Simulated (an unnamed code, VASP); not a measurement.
Co in VASP and in the unnamed code

Contents of INCAR:

```
  PREC = Accurate
  ENCUT = 520
  EDIFF = 1E-6
  ISMEAR = -1
  SIGMA = 0.1
  LREAL = F
  LASPH = T
  NELM = 100
  ALGO = Normal
  ISIF = 2
  LWAVE = F
  LCHARG = F
  GGA = RP
  NBANDS = 10
```

The input KPOINTS:

```
regular mesh
0
Gamma
  18 18 18
```

POSCAR

```
Co
1.0
   -1.3755332576      1.3755332576      1.3755332576
    1.3755332576     -1.3755332576      1.3755332576
    1.3755332576      1.3755332576     -1.3755332576
Co
1
Direct
    0.0000000000      0.0000000000      0.0000000000
```

Input for the unnamed code:

```yaml
crystal:
  lattice:
    - [-1.3755332576, 1.3755332576, 1.3755332576]
    - [1.3755332576, -1.3755332576, 1.3755332576]
    - [1.3755332576, 1.3755332576, -1.3755332576]
  atoms:
    - { symbol: Co, position: [0.0, 0.0, 0.0] }
hamiltonian:
  xc: rpbe
  pseudopotentials:
    kind: paw
    paw:
      Co: "pseudopotentials/Co.paw"
basis:
  ecutwfc: 420
  fft_grid_basis: typed
kpoints:
  mp_grid: { grid: [18, 18, 18], shift: [0, 0, 0] }
magnetization:
  spin_polarized: false
scf:
  occupations: { method: fermi_dirac, width: 0.1 }
  lower_state_search: "off"
output:
  stress: true
```

Alike in both runs: task single point; functional RPBE; k mesh 18 × 18 × 18; occupations fermi-dirac, width 0.1 eV; no spin polarisation.

|  | VASP | unnamed code |
| --- | --- | --- |
| version | VASP 6.6.1 | unnamed code |
| potentials or method | VASP PAW PBE potentials, release 64 (Co) | plane waves (420 eV) with PAW, scalar-relativistic |
| plane-wave cutoff (eV) | 520 | 420 |
| valence electrons in the cell | 9 | 17 |

The unnamed code gave:

- pressure (GPa): 9.8

Which values does VASP return?

Pressure (GPa): 9.0.

With one functional, cell and mesh, what is left measures potentials, basis and numerics. The two sets of potentials don't hold the same shells in valence.

Caveats: the PAW data sets were made with another functional, which shifts forces and pressure a little (VASP); the run has no spin polarisation. Spin polarisation is off, so any magnetic state and its effect on volume and gap are missing.

Time and hardware:

- unnamed code: 1.1 s of wall time on 2 threads of an Arm Neoverse V1, started by `dft run input.yaml --threads 2 --pin off --max-ram 5120MiB --backend cpu --events-out ev --progress --plain --runs-dir out`.

Each run was timed once on a shared host, so it is rough. A time includes anything else that the run computed. The unnamed code was a development build.
